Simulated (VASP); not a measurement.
Here is a VASP 6.6.1 calculation.

The input INCAR:

```
SYSTEM = PbS2
  PREC = Accurate
  ENCUT = 520
  EDIFF = 1E-6
  ISMEAR = 0
  SIGMA = 0.1
  LREAL = .False.
  LASPH = .True.
  NELM = 100
  ALGO = Normal
  ISIF = 2
  LWAVE = .False.
  LCHARG = .True.
  LDIPOL = .True.
  IDIPOL = 3
  DIPOL = 0.5 0.5 0.500
  GGA = PE
  IVDW = 12
  LELF = .True.
  LVHAR = .True.
  LVACPOTAV = .True.
  NBANDS = 20
```

The input KPOINTS:

```
Automatic mesh
0
Gamma
  9 9 1
  0 0 0
```

Contents of POSCAR:

```
PbS2
1.0
    3.7258176597      0.0000000000      0.0000000000
   -1.8629088299      3.2266527432      0.0000000000
    0.0000000000      0.0000000000     32.0000000000
Pb S
1 2
Direct
    0.0000000000      0.0000000000      0.5000000000
    0.3333333333      0.6666666667      0.5524850998
    0.3333333333      0.6666666667      0.4475149002
```

Potentials or basis: VASP PAW PBE potentials, release 64 (Pb_d, S).

The run is started by

```sh
$ cat potpaw_PBE.64/Pb_d/POTCAR potpaw_PBE.64/S/POTCAR > POTCAR
$ mpirun -np 1 vasp_std > vasp.out
```

Q: Predict the ionisation potential of the upper face.

A: 6.50 eV.

Q: What does it give for the dispersion energy per atom?

A: -0.226 eV.

Q: Predict the largest force.

A: 0.004 eV/Å.

Forces on the atoms (eV/Å):
```
Pb   0.000  0.000  0.000
S    0.000  0.000 -0.004
S    0.000  0.000  0.004
```

Run time: the PBE+D3(BJ) single point behind this (3 atoms in its input) took 2.2 min on one MPI rank of AMD EPYC 7R13 (Zen 3). The host was shared with other jobs.
